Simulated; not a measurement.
# What strain does to KAgBr2 (ordering on rocksalt)

KAgBr2, ordered on the rocksalt lattice (R-3m) with 4 atoms a cell, relaxed with r2SCAN in a plane-wave code. It is trigonal, R-3m (No. 166); a = 4.371 Å, c = 21.208 Å in the conventional setting, 29.25 Å³ an atom. K has 6 Br at 3.24 Å; Ag has 6 Br at 2.94 Å; Br has 3 Ag at 2.94 Å and 3 K at 3.24 Å.

The axes x, y and z are those of this cell:
```
CELL_PARAMETERS angstrom
2.18561 1.26186 7.06935
-2.18561 1.26186 7.06935
0.00000 -2.52373 7.06935
ATOMIC_POSITIONS crystal
K 0.00000 0.00000 0.00000
Ag 0.50000 0.50000 0.50000
Br 0.23773 0.23773 0.23773
Br 0.76227 0.76227 0.76227
```

Unstrained: The PBE gap is indirect, 2.247 eV (T to Γ), below the direct gap of 2.373 eV at Γ. r2SCAN gives an indirect gap of 2.828 eV, from T to Γ; the least direct gap is 2.947 eV at Γ. Meshes: PBE 8×8×8, r2SCAN 8×8×8. Strains are changes of length per length, and xy shears are angles. After each strain the atoms were relaxed again with r2SCAN within the symmetry that the strain leaves, so tilts or polar shifts that break it weren't tested; points keep the names that they have in the unstrained zone. Spin-unpolarised throughout. Whether this structure exists isn't addressed.

Changes of the least gap in eV (an overlap counts as a negative gap):
```json
{"strain": "uniaxial -2.1 % along z", "volume change (%)": "-2.1", "space group": "R-3m", "PBE": "+0.024", "r2SCAN": "+0.027", "energy rise, r2SCAN (meV/atom)": "1.5"}
{"strain": "xy shear, engineering strain (angle) -1.55 %", "volume change (%)": "0.0", "space group": "P-1", "PBE": "-0.028", "r2SCAN": "-0.030", "energy rise, r2SCAN (meV/atom)": "0.1"}
```

Uniaxial -2.1 % along z, other directions held. r2SCAN: the gap goes from 2.828 to 2.855 eV (+0.027 eV). Stress change with r2SCAN, compression positive: xx +0.49, yy +0.49, zz +0.77 GPa.

Xy shear, engineering strain (angle) -1.55 %. r2SCAN: the gap goes from 2.828 to 2.798 eV (-0.030 eV). Stress change with r2SCAN, compression positive: xx 0.00, yy +0.01, zz 0.00, xy +0.07 GPa.

Spin-orbit coupling is left out.

Wall times with 4 atoms in the input: PBE single point (2 runs), 3 to 11 s each on 4 threads; PBE band structure, 19 s on 2 threads; r2SCAN single point (3 runs), 7.8 to 31 s each on 2 to 4 threads; PBE relaxation, 49 s on 2 threads; r2SCAN relaxation, 72 s on 2 threads. They ran on Intel Xeon at 2.5 GHz (Skylake/Cascade Lake), where recorded. Launch command of the longest: `dft run input.yaml --threads 2 --pin off --max-ram 2211MiB --backend cpu --events-out ev --progress --plain --runs-dir out`. Each time covers all that its run computed. Some hosts were shared, so the times are rough. The program was a development build.
